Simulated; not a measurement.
The cell below belongs to a search over invented structures; it isn't taken from experiment.

Input and command of a plane-wave DFT calculation:

```yaml
crystal:
  lattice:
    - [4.0929057432, 0.0146481608, -0.0130013827]
    - [0.5184227557, 6.9287676414, -0.0135685996]
    - [0.4440216324, -0.0356799007, 11.8958187139]
  atoms:
    - { symbol: Ge, position: [0.2105986637, 0.2553159677, 0.2557305637] }
    - { symbol: Ge, position: [0.7933081736, 0.744095521, 0.2443396432] }
    - { symbol: Ge, position: [0.7894013363, 0.7446840323, 0.7442694363] }
    - { symbol: Ge, position: [0.2066918264, 0.255904479, 0.7556603568] }
    - { symbol: Cl, position: [0.1910741267, 0.8758269172, 0.1217137388] }
    - { symbol: Cl, position: [0.7973235158, 0.4434487427, 0.1305476768] }
    - { symbol: Cl, position: [0.8127981489, 0.1236772785, 0.378283212] }
    - { symbol: Cl, position: [0.2066875906, 0.5562468568, 0.3695051746] }
    - { symbol: Cl, position: [0.8089258733, 0.1241730828, 0.8782862612] }
    - { symbol: Cl, position: [0.2026764842, 0.5565512573, 0.8694523232] }
    - { symbol: Cl, position: [0.1872018511, 0.8763227215, 0.621716788] }
    - { symbol: Cl, position: [0.7933124094, 0.4437531432, 0.6304948254] }
basis:
  ecutwfc: 420
kpoints:
  mp_grid: { grid: [6, 4, 2] }
hamiltonian:
  xc: pbe
  dispersion: d3bj
scf:
  occupations: { method: fixed }
output:
  forces: true
  stress: true
  eigenvalues: true
  write_density: true
  write_potential: true
  elf: true
  volumetric_format: npy
relax:
  adjacent_minimum: "off"
  f_tol: 0.001
  max_steps: 60
  cell: { stress_tol: 0.01 }
```

```bash
dft run input.yaml --threads 1 --pin off --max-ram 2560MiB --backend cpu --events-out ev --progress --plain --runs-dir out
```

Processor: Intel(R) Xeon(R) Processor @ 2.70GHz, 1 thread, on a host shared with other jobs.

Q: Estimate time, memory and problem size.

A: About 23 min, peak memory 0.9 GiB. It solves 68 bands at 28 k points (after reduction by symmetry) with about 6559 plane waves (on the last cell), in 258 SCF iterations over 33 ionic steps.
